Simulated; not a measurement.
Input and output of a zone-centre phonon calculation by perturbation theory on a 12-atom cell of Zr3SiO8 built on tetragonal HfO2 (relaxed group Pmm2) (no longer in that coordination) (PBEsol). The cell was relaxed beforehand with PBEsol.

input.yaml:
```yaml
crystal:
  lattice:
    - [3.4566864117, 0.0, 0.0]
    - [0.0, 7.0124848978, 0.0]
    - [0.0, 0.0, 5.3402470161]
  atoms:
    - { symbol: Zr, position: [0.5, 0.2548171801, 0.4952512109] }
    - { symbol: Si, position: [0.0, 0.0, 0.0150255077] }
    - { symbol: O, position: [0.5, 0.0, 0.3741964656] }
    - { symbol: O, position: [0.0, 0.2167401941, 0.1608872047] }
    - { symbol: O, position: [0.0, 0.2577605569, 0.6860089805] }
    - { symbol: O, position: [0.5, 0.0, 0.8870446012] }
    - { symbol: Zr, position: [0.5, 0.7451828199, 0.4952512109] }
    - { symbol: Zr, position: [0.0, 0.5, -0.0194717718] }
    - { symbol: O, position: [0.5, 0.5, 0.2725698604] }
    - { symbol: O, position: [0.0, 0.7832598059, 0.1608872047] }
    - { symbol: O, position: [0.0, 0.7422394431, 0.6860089805] }
    - { symbol: O, position: [0.5, 0.5, 0.7863405446] }
kpoints:
  mp_grid: { grid: [6, 4, 4] }
hamiltonian:
  xc: pbesol
scf:
  occupations: { method: fixed }
phonons:
  method: dfpt
  dielectric: true
  qpoints: [[0, 0, 0]]
  rigid_motions: translations
```

Q: What wall time did it need on 1 × NVIDIA H100 80GB HBM3 with 2 threads of AMD EPYC 7R13 Processor (Zen 3), with other jobs on the host, load about 1.5 per core, and what peak of host memory did it reach?

A: About 39 s, with a peak of 3.1 GiB.

Q: What does the program print?

A: Main lines of the log:
```
Pseudopotential: Zr, paw, valence charge 12, recommended cutoff 420 eV (normal)
Pseudopotential: Si, paw, valence charge 4, recommended cutoff 420 eV (normal)
Pseudopotential: O, paw, valence charge 6, recommended cutoff 420 eV (normal)
Functional definition: PBEsol
Crystal: 12 atoms, lattice volume = 129.447 Å³
Basis set: ecut = 420 eV, 2533 PW (Γ)
Bands: 56, of which v1, the nominal top of the filled ones, is band 44 counted from 1 (43 counted from 0)
Symmetry: 4 space group operations
k-points: 52 of 96 (irreducible under 1 space group operation, time reversal used)
preconditioner: auto → Resta (q_TF=auto, 2.558 Å⁻¹)  ε∞=4.3  [insulator: Δε(μ)=2.570 eV  ℏωp=29.6 eV]
SCF 1 converged in 11 iterations: F = -17511.026929 eV  dr2 = 8.29e-11
SCF 1 converged in 6 iterations: F = -17510.865389 eV  dr2 = 3.12e-8
Free energy (F): -17511.026929 eV
Fermi energy:    10.520393 eV
--- Band table (eV; the first three rows and the last of 52) ---
  k-point 0: bands = […, 9.0300, 9.2466, 9.4957, 9.9525, 10.1146, 10.5189, 13.2387, 14.4613, 14.8403, 15.1052, …]
  k-point 1: bands = […, 8.8894, 8.9174, 9.5191, 9.9848, 10.0066, 10.1475, 13.4846, 14.5189, 14.8103, 15.1053, …]
  k-point 2: bands = […, 9.0487, 9.0804, 9.4211, 9.5132, 10.0117, 10.1755, 13.7375, 14.6013, 14.7435, 15.0917, …]
  k-point 51: bands = […, 8.9725, 9.0698, 9.1567, 9.6480, 9.9524, 10.0100, 14.8086, 14.8142, 15.0788, 15.5188, …]
--- Phonons (Γ-DFPT): 27 representative perturbations + reference ---
  Γ frequencies (cm⁻¹): 0.00 0.00 0.00 78.18 85.27 109.45 109.84 127.43 150.06 151.71 155.81 209.52 235.90 250.64 272.28 282.95 338.88 338.98 346.40 362.15 395.69 402.32 440.42 451.35 456.85 523.67 536.16 556.61 564.36 614.99 637.53 638.51 708.07 713.13 746.16 874.33
  ε∞ (high-frequency dielectric tensor):
        5.408259     0.000000     0.000000
        0.000000     5.458842     0.000000
        0.000000     0.000000     4.803245
  ε⁰ (static dielectric tensor: ions relaxed, cell fixed):
      101.776004     0.000000     0.000000
        0.000000    36.328332     0.000000
        0.000000     0.000000    19.689453
  ε⁰ − ε∞ (ionic part):
       96.367744     0.000000     0.000000
        0.000000    30.869489     0.000000
        0.000000     0.000000    14.886208
  Born effective charges Z* (e; rows j = field, columns β = displacement):
    site 0:
         5.52594    0.00000    0.00000
         0.00000    6.00219    0.39716
         0.00000    0.29848    4.41377
    site 1:
         4.49017    0.00000    0.00000
         0.00000    4.33593    0.00000
         0.00000    0.00000    3.99830
    site 2:
        -1.35315    0.00000    0.00000
         0.00000   -5.20153    0.00000
         0.00000    0.00000   -1.75820
    site 3:
        -1.83597    0.00000    0.00000
         0.00000   -2.97508    0.12372
         0.00000    0.04553   -2.27648
    site 4:
        -3.76497    0.00000    0.00000
         0.00000   -1.89222   -0.41682
         0.00000   -0.15998   -2.33746
    site 5:
        -2.99027    0.00000    0.00000
         0.00000   -1.52125    0.00000
         0.00000    0.00000   -1.87908
    site 6:
         5.52594    0.00000    0.00000
         0.00000    6.00219   -0.39716
         0.00000   -0.29848    4.41377
    site 7:
         6.10137    0.00000    0.00000
         0.00000    5.35671    0.00000
         0.00000    0.00000    4.93268
    site 8:
        -2.22510    0.00000    0.00000
         0.00000   -3.19815    0.00000
         0.00000    0.00000   -2.53667
    site 9:
        -1.83597    0.00000    0.00000
         0.00000   -2.97508   -0.12372
         0.00000   -0.04553   -2.27648
    site 10:
        -3.76497    0.00000    0.00000
         0.00000   -1.89222    0.41682
         0.00000    0.15998   -2.33746
    site 11:
        -3.87303    0.00000    0.00000
         0.00000   -2.04150    0.00000
         0.00000    0.00000   -2.35670
  ε∞ is read to err by 2.3e-2, Z* by 2.7e-2 e
  optical modes at Γ without the LO–TO term, one row a degenerate level:
      ω (cm⁻¹)  modes    IR ((D/Å)²/amu)
         78.18      1            29.3706
         85.27      1             2.6255
        109.45      1             0.0000
        109.84      1             2.0589
        127.43      1             2.0545
        150.06      1             1.2976
        151.71      1             7.6190
        155.81      1            25.7266
        209.52      1            13.6461
        235.90      1             2.3946
        250.64      1             0.2537
        272.28      1             0.0288
        282.95      1            13.6210
        338.88      1            16.8474
        338.98      1             0.7462
        346.40      1             0.0000
        362.15      1            39.9132
        395.69      1             8.9962
        402.32      1            21.3135
        440.42      1            16.1379
        451.35      1             0.1225
        456.85      1             7.1852
        523.67      1             3.1749
        536.16      1            44.6516
        556.61      1            58.0893
        564.36      1             0.0417
        614.99      1             0.0103
        637.53      1             0.0000
        638.51      1             0.0061
        708.07      1             1.5382
        713.13      1             2.5839
        746.16      1             6.8640
        874.33      1            34.7288
  optical modes at Γ + LO–TO along q̂ = [1.0000, 0.0000, 0.0000]:
      ω (cm⁻¹)  modes    IR ((D/Å)²/amu)
         85.27      1             2.6255
        107.37      1             0.0131
        109.45      1             0.0000
        127.43      1             2.0545
        136.25      1             0.1714
        150.06      1             1.2976
        155.81      1            25.7266
        209.48      1             1.9599
        209.52      1            13.6461
        235.90      1             2.3946
        250.64      1             0.2537
        272.28      1             0.0288
        306.20      1             0.9133
        338.98      1             0.7462
        346.40      1             0.0000
        362.15      1            39.9132
        395.60      1             5.6758
        395.69      1             8.9962
        402.32      1            21.3135
        440.42      1            16.1379
        451.35      1             0.1225
        470.82      1             2.0214
        523.67      1             3.1749
        536.16      1            44.6516
        564.36      1             0.0417
        614.99      1             0.0103
        637.53      1             0.0000
        638.51      1             0.0061
        701.79      1             4.9461
        713.13      1             2.5839
        746.16      1             6.8640
        795.56      1           120.6286
        874.33      1            34.7288
  optical modes at Γ + LO–TO along q̂ = [0.0000, 1.0000, 0.0000]:
      ω (cm⁻¹)  modes    IR ((D/Å)²/amu)
         78.18      1            29.3706
         91.33      1             0.0457
        109.45      1             0.0000
        109.84      1             2.0589
        127.43      1             2.0545
        150.33      1             0.0005
        151.71      1             7.6190
        209.52      1            13.6461
        221.59      1             1.0588
        250.64      1             0.2537
        261.41      1             3.2987
        272.28      1             0.0288
        282.95      1            13.6210
        338.88      1            16.8474
        340.42      1             0.1364
        346.40      1             0.0000
        362.15      1            39.9132
        395.69      1             8.9962
        438.95      1             3.6755
        440.42      1            16.1379
        451.87      1             0.1952
        456.85      1             7.1852
        523.67      1             3.1749
        556.61      1            58.0893
        564.33      1             0.0029
        614.99      1             0.0103
        637.53      1             0.0000
        638.51      1             0.0061
        652.67      1            30.9109
        708.07      1             1.5382
        713.13      1             2.5839
        763.55      1             9.3386
        976.18      1            91.8493
  optical modes at Γ + LO–TO along q̂ = [0.0000, 0.0000, 1.0000]:
      ω (cm⁻¹)  modes    IR ((D/Å)²/amu)
         78.18      1            29.3706
         85.27      1             2.6255
        109.45      1             0.0000
        109.84      1             2.0589
        133.28      1             0.0938
        150.06      1             1.2976
        151.71      1             7.6190
        155.81      1            25.7266
        235.90      1             2.3946
        238.50      1             0.8621
        251.95      1             0.1347
        272.35      1             0.0044
        282.95      1            13.6210
        338.88      1            16.8474
        338.98      1             0.7462
        346.40      1             0.0000
        388.06      1             0.2314
        402.32      1            21.3135
        422.43      1             0.8109
        451.35      1             0.1225
        456.85      1             7.1852
        515.48      1             1.6916
        536.16      1            44.6516
        556.61      1            58.0893
        564.36      1             0.0417
        614.84      1             0.2724
        637.53      1             0.0000
        637.88      1             7.8371
        642.26      1            46.8035
        708.07      1             1.5382
        735.38      1            28.0636
        746.16      1             6.8640
        874.33      1            34.7288
```
Iteration counts and the last digits belong to this one run.

The rows of the band table are 0: (0, 0, 0) = Γ, 1: (0, 0, 1/4), 2: (0, 0, -1/2), 51: (-1/2, -1/2, -1/2).

The zone-centre optical frequencies run from 78 to 874 cm⁻¹, none imaginary (the rest of the zone wasn't tested). With the long-range field the highest mode reaches 976 cm⁻¹. The clamped-ion dielectric constant comes out as 5.41, 5.46 and 4.80 along x, y and z. With the ions relaxed, ε⁰ is 102, 36 and 20 along x, y and z. Born charges, averaged over directions: Zr +5.31 to +5.46, Si +4.27, O -2.77 to -2.13 e. The program notes that the ground state's band table doesn't vouch for all the bands that the response reads.

Note: simulated data, non-magnetic, for a generated structure that need not be the stable one.
